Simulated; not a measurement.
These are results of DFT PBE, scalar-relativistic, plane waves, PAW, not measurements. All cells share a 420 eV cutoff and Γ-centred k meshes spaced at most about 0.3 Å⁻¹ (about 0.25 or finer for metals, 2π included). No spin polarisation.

All energies are static (0 K, no zero-point motion).

Task: Order these relaxed structures of Zn2Sb3O2 by energy, lowest first, with the energy over the lowest of them.
A.

```
CELL_PARAMETERS angstrom
-2.02501 2.02501 9.70285
2.02501 -2.02501 9.70285
2.02501 2.02501 -9.70285
ATOMIC_POSITIONS crystal
Zn 0.24119 0.24119 0.00000
Zn 0.75881 0.75881 0.00000
Sb 0.07304 0.07304 0.00000
Sb 0.92696 0.92696 0.00000
Sb 0.50000 0.50000 0.00000
O 0.75000 0.25000 0.50000
O 0.25000 0.75000 0.50000
```

B.

```
CELL_PARAMETERS angstrom
3.02375 0.00000 0.00000
0.00000 3.02375 0.00000
0.00000 0.00000 14.65572
ATOMIC_POSITIONS crystal
Zn 0.00000 0.00000 0.01402
Zn 0.50000 0.50000 0.16029
Sb 0.50000 0.50000 0.79227
Sb 0.50000 0.50000 0.37814
Sb 0.50000 0.50000 0.58568
O 0.00000 0.00000 0.15793
O 0.50000 0.50000 0.00766
```

C.

```
CELL_PARAMETERS angstrom
3.34637 0.00000 0.00000
-1.67319 2.89804 0.00000
0.00000 0.00000 14.65755
ATOMIC_POSITIONS crystal
Zn 0.33333 0.66667 0.57991
Zn 0.66667 0.33333 0.42009
Sb 0.66667 0.33333 0.18644
Sb 0.33333 0.66667 0.81356
Sb 0.00000 0.00000 0.00000
O 0.66667 0.33333 0.58099
O 0.33333 0.66667 0.41901
```

Result: B (0 meV/atom), C (33 meV/atom), A (107 meV/atom). Forms: B P4mm; C P-3m1; A I4/mmm. Counting Sb or Zn atoms around O (for each partner element, those within 1.25 times its shortest distance or 1.15 times the sum of covalent radii, where it is the nearest in units of that sum or under 1.3; a plus sign parts groups by distance over the sum of covalent radii): B has O 5; C has O 3+1; A has O 4. B holds Sb–Sb nets (shortest 3.02 Å); A holds Sb–Sb pairs (shortest 2.83 Å) (bonds between like non-metal atoms; other contacts aren't counted). All come from invented guesses. The lowest form computed isn't among them: it has space group P3m1 (No. 156), 19.4 Å³/atom and lies 74 meV/atom below the best shown.

No dispersion correction is applied, so the spacing and binding between layers, chains or molecules are poorly described (P4mm, P-3m1), and this can change margins and order among such cells. These runs have no spin–orbit coupling, which can matter for Sb. In P4mm, P-3m1, I4/mmm an odd number of electrons in the primitive cell allows no gap without spin; a larger cell or a magnetic state could open one. Cells relaxed within their symmetry can be saddle points. Some types were kept out of the candidates beforehand, so the set may lack a known form.
